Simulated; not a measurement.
Relaxed sheet of TaO2 (a trial structure of the 1H type):

```
CELL_PARAMETERS angstrom
2.96627 0.00000 0.00000
-1.48313 2.56886 0.00000
0.00000 0.00000 32.00000
ATOMIC_POSITIONS crystal
Ta 0.00000 0.00000 0.50000
O 0.33333 0.66667 0.53697
O 0.33333 0.66667 0.46303
```

Method: DFT PBE+D3(BJ), scalar-relativistic, plane waves, PAW. Cutoff 420 eV; k points 18×18×1 on the computed 3-atom cell (Γ-centred); Gaussian smearing, width 0.10 eV; no spin polarisation. No periodic images along c.

Atoms relax at each strain; stress is positive in compression. Unstrained: gap none (metal or semimetal), thickness 2.366 Å.

Task: How does it respond to biaxial strain of -4, -2, +2, +4, +7 %?

Result:
```tsv
strain (%)	ΔE (meV/cell)	σxx (N/m)	σyy (N/m)	gap	thickness (Å)
-4	234.7	13.42	13.42	none (metal or semimetal)	2.438
-2	57.7	6.22	6.22	none (metal or semimetal)	2.401
+2	52.8	-5.52	-5.52	none (metal or semimetal)	2.339
+4	208.4	-10.29	-10.29	none (metal or semimetal)	2.318
+7	609.0	-16.05	-16.05	none (metal or semimetal)	2.295
```

Spin-orbit coupling is left out, which matters for the bands of heavy elements. Spin polarisation was left out, and a magnetic state may lie lower.

Wall-clock times with 3 atoms in the input, where recorded: PBE+D3(BJ) cell relaxation, 25 s on one thread of Intel Xeon Platinum 8559C (Emerald Rapids); PBE+D3(BJ) relaxation (5 runs), 57 to 81 s each on one thread of Arm Neoverse V2. Each time covers all that its run computed. The hosts were shared, so the times are rough. The program was a development build.
